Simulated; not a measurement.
## Notes on SrBiAu

```xyz
6
Lattice="2.3894 4.1386 0.0000 -2.3894 4.1386 0.0000 0.0000 0.0000 9.0384" Properties=species:S:1:pos:R:3 pbc="T T T"
Bi   -0.0002    2.7592    6.7788
Bi   -0.0002    5.5180    2.2596
Au    0.0000    0.0000    0.0000
Au    0.0000    0.0000    4.5192
Sr   -0.0002    2.7592    2.2596
Sr   -0.0002    5.5180    6.7788
```

Method: PBE, no spin polarisation; PAW, plane waves to 420 eV, 6×6×3 Γ-centred mesh, cold occupations (width 0.0263 eV), atoms fixed.

Q: Give the Bader charges.

A: Bader charges in e: Sr +1.20, Bi -0.50, Au -0.70. In the mean Sr gives up most and Au takes most.

Q: Is it stable against the elements?

A: 0.39 eV an atom against the elements' usual phases (free molecules for gases, crystals otherwise, with no correction for O₂ or N₂), so at this geometry it isn't bound against them. Relaxing would lower it.

Q: Are the atoms at rest?

A: The forces vanish by the symmetry of the sites.

Q: What happens at the Fermi level?

A: It is a metal, with about 3 states/eV a cell as the mean within 0.25 eV of the Fermi level, mostly Bi p (69 %).

Q: What does the stress say?

A: The pressure is 9.7 GPa (compression positive), so with the atoms held at these fractions the cell would first expand. The principal stresses -8.1, 18.6, 18.6 GPa differ, so its shape would change too.

Q: Describe some of the short contacts.

A: Bi–Sr at 2.76 Å: least valence density 0.33 e/Å³ and ELF 0.20 there. Au–Bi at 3.57 Å: least valence density 0.13 e/Å³ and ELF 0.24 there. Au–Sr at 3.57 Å: least valence density 0.07 e/Å³ and ELF 0.06 there. These are pseudo-fields; inside the PAW spheres they differ from the all-electron ones.

Origin: a known structure type with other elements, at an estimated volume, so it need not be a known compound.

It took 35 s on 1 thread of Intel(R) Xeon(R) 6975P-C (Granite Rapids), on a shared host, peak memory 0.68 GiB, starting from a saved density. The time holds forces, stress, Bader, DOS, bands, ELF.
